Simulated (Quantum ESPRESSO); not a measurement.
A run of Quantum ESPRESSO 7.5 is set up as follows.

Contents of pw.in:

```
&CONTROL
  calculation = 'vc-relax'
  prefix = 'pwscf'
  outdir = './tmp'
  pseudo_dir = './pseudo'
  tprnfor = .true.
  tstress = .true.
  disk_io = 'low'
  nstep = 40
  forc_conv_thr = 0.0004
  etot_conv_thr = 1d-05
/
&SYSTEM
  ibrav = 0
  celldm(1) = 8
  nat = 6
  ntyp = 2
  ecutwfc = 55
  ecutrho = 440
  nbnd = 35
  input_dft = 'bp'
  occupations = 'smearing'
  smearing = 'gaussian'
  degauss = 0.00367493
  vdw_corr = 'grimme-d3'
  dftd3_version = 5
/
&ELECTRONS
  conv_thr = 1.2d-09
  electron_maxstep = 120
  mixing_beta = 0.5
  diagonalization = 'rmm-davidson'
  mixing_ndim = 4
/
&IONS
  ion_dynamics = 'bfgs'
/
&CELL
  cell_dynamics = 'bfgs'
  press = 0
  press_conv_thr = 0.3
/
ATOMIC_SPECIES
B     10.8100 b_pbe_v1.4.uspp.F.UPF
W    183.8400 W_pbe_v1.2.uspp.F.UPF
CELL_PARAMETERS alat
  0.9893660133372   0.0000000000000   0.0000000000000
 -0.4946830066686   0.8568161017862   0.0000000000000
  0.0000000000000   0.0000000000000   0.9457816487334
ATOMIC_POSITIONS crystal
B      0.5000000000    0.0000000000    0.0000000000
B      0.5000000000    0.5000000000    0.0000000000
B      0.0000000000    0.5000000000    0.0000000000
W      0.3333333300    0.6666666700    0.5000000000
W      0.6666666700    0.3333333300    0.5000000000
W      0.0000000000    0.0000000000    0.0000000000
K_POINTS automatic
5 5 5 0 0 0
```

Potentials or basis: SSSP 1.3 efficiency PBE.

Run with:

```console
$ OMP_NUM_THREADS=1 pw.x -in pw.in > pw.out
```

Question: Predict the space group after relaxing (to 0.05 Å).

Answer: P6/mmm (No. 191).

Question: Estimate the relaxed cell.

Answer: a = 4.568 Å, b = 4.568 Å, c = 3.651 Å, α = 90.00°, β = 90.00°, γ = 120.00°.

The path:
| step | energy change (eV) | largest force (eV/Å) | pressure (GPa) | volume (Å³) |
| --- | --- | --- | --- | --- |
| 1 | 0.0000 | 0.0000 | 42.97 | 60.83 |
| 2 | -0.9754 | 0.0000 | -31.12 | 74.80 |
| 3 | -1.9219 | 0.0000 | -7.61 | 67.72 |
| 4 | -1.9803 | 0.0000 | 2.48 | 65.53 |
| 5 | -1.9875 | 0.0000 | 0.99 | 65.79 |
| 6 | -1.9889 | 0.0000 | 0.05 | 65.96 |
| 7 | -1.9889 | 0.0000 | -0.02 | 65.97 |

Caveat: the k mesh is coarse; the potentials were made for another functional, which shifts forces and pressure; pairwise dispersion overbinds metals, which lowers pressure and volume. The run has no spin-orbit coupling, so splittings on W are missing.

Time and hardware: the Quantum ESPRESSO run behind this (6 atoms in its input) took 6.3 min of wall time on one thread of AMD EPYC 7R32 (Zen 2). The host was shared with other jobs.
